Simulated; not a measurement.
Trial structure of Si, not yet relaxed:

```cif
data_structure
_symmetry_space_group_name_H-M 'P4_3'
_symmetry_Int_Tables_number 78
_cell_length_a 3.6984
_cell_length_b 3.6984
_cell_length_c 8.1010
_cell_angle_alpha 90.000
_cell_angle_beta 90.000
_cell_angle_gamma 90.000
_cell_volume 110.80
loop_
_atom_site_label
_atom_site_type_symbol
_atom_site_symmetry_multiplicity
_atom_site_Wyckoff_symbol
_atom_site_fract_x
_atom_site_fract_y
_atom_site_fract_z
_atom_site_occupancy
Si1 Si 4 a 0.08352 0.75503 0.19144 1
Si2 Si 4 a 0.57926 0.58301 0.87423 1
```

Computed with DFT PBE, scalar-relativistic, plane waves, PAW. Plane waves to 420 eV, a k mesh through Γ of 6×6×2 on the computed 8-atom cell and Gaussian smearing (0.10 eV); no spin polarisation.

Energies count from the standard state of Si at the same level.

Question: How far from equilibrium is it?

Answer: The pressure is 36.1 GPa (the mean over three directions, positive in compression), the largest force is 2.77 eV/Å, and the energy is +1.00 eV/atom against the standard state. The shortest distance is 2.11 Å.

Question: Is it a good guess?

Answer: A rough one: relaxing gains about 0.61 eV/atom (the start's value is from the coarse mesh, so the gain is rough) in 23 ionic steps and ends at +0.39 eV/atom on the finer mesh. The symmetry goes from P4_3 (No. 78) to I4_1/amd (No. 141), and the primitive cell from 8 to 2 atoms. The volume per atom grows by 9.8 %, from 13.9 to 15.2 Å³. The shortest distance goes from 2.11 Å (Si–Si) to 2.51 Å (Si–Si). Conventional cell: a = 2.514 Å, c = 9.626 Å. Si is surrounded by 4 Si at 2.51 Å and 4 Si at 2.72 Å.

The last run used a 30×30×30 mesh for its 2-atom cell and Gaussian smearing of 0.10 eV. The relaxation can't lower the symmetry of the start, and the grade says only how near the guess is to its own end. A later test with randomly moved atoms led to a structure 85 meV/atom lower, so this end is a saddle point or a shallow minimum.

Wall time of the runs, where recorded: PBE single point (8 atoms), 5.8 s; PBE cell relaxation (2 runs, 2 to 8 atoms), 93 s to 6.2 min each. They ran on one thread of Arm Neoverse V1. Launch command: `dft run input.yaml --threads 1 --pin off --max-ram 2560MiB --backend cpu --events-out ev --progress --plain --runs-dir out`. The times give a sense of scale, and aren't a controlled comparison. The hosts were shared, so the times are rough. The program was a development build.
